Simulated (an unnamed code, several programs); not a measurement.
An ordered 4-atom cell of AlGaN2 on the rocksalt lattice (P4/mmm), relaxed with PBE in the unnamed code (plane waves, PAW): the symmetry is P4/mmm (No. 123, tetragonal); a = 2.952 Å, c = 4.178 Å in the conventional setting, 9.10 Å³ an atom. Al has 6 N at 2.09 Å; N has 4 Ga at 2.09 Å and 2 Al at 2.09 Å; Ga has 6 N at 2.09 Å; N has 4 Al at 2.09 Å and 2 Ga at 2.09 Å. The cell was then scaled with its shape and fractional coordinates held, which makes it stiffer than a relaxed compression. Values at 0 K without nuclear motion; spin polarisation is off, and the phase may be a hypothetical one.

| V (Å³/atom) | E (meV/atom) |
| --- | --- |
| 8.554 | 26.53 |
| 9.100 | 0.00 |
| 9.373 | 5.61 |
| 9.646 | 21.34 |

(1) Pass a cubic E = c₀ + c₁u + c₂u² + c₃u³, with u = V − 9.168 Å³, through these points.

(2) Where is the minimum, and what bulk modulus follows?

(3) Predict the energy and the pressure at the withheld volume, 8.827 Å³.

Results:

(1) c₀ = 0.35, c₁ = +10.468, c₂ = 77.200, c₃ = -15.1337 (meV and Å³).

(2) dE/du = 0 at u = -0.066, so V₀ = 9.10 Å³. B = V₀ d²E/dV² = 9.10 × (2c₂ + 6c₃u) = 9.10 × 160.439 = 1460 meV/Å³, and 1 meV/Å³ is 0.16022 GPa: 234 GPa. A third-order Birch-Murnaghan fit to all five points gives 9.10 Å³ and 232 GPa.

(3) With u = -0.341: E ≈ 6.36 meV and P = −dE/dV ≈ +7.60 GPa. The run gives 6.29 meV and, from its stress, +7.57 GPa.

Time and hardware: 5 of the runs behind this (PBE single point; inputs of 4 atoms) took 1.3 to 1.6 s of wall time each (median 1.4 s), on 2 threads of Arm Neoverse V1. Launch command: `dft run input.yaml --threads 2 --pin off --max-ram 2764MiB --backend cpu --events-out ev --progress --plain --runs-dir out`. The hosts were shared with other jobs. The unnamed code was a development build.
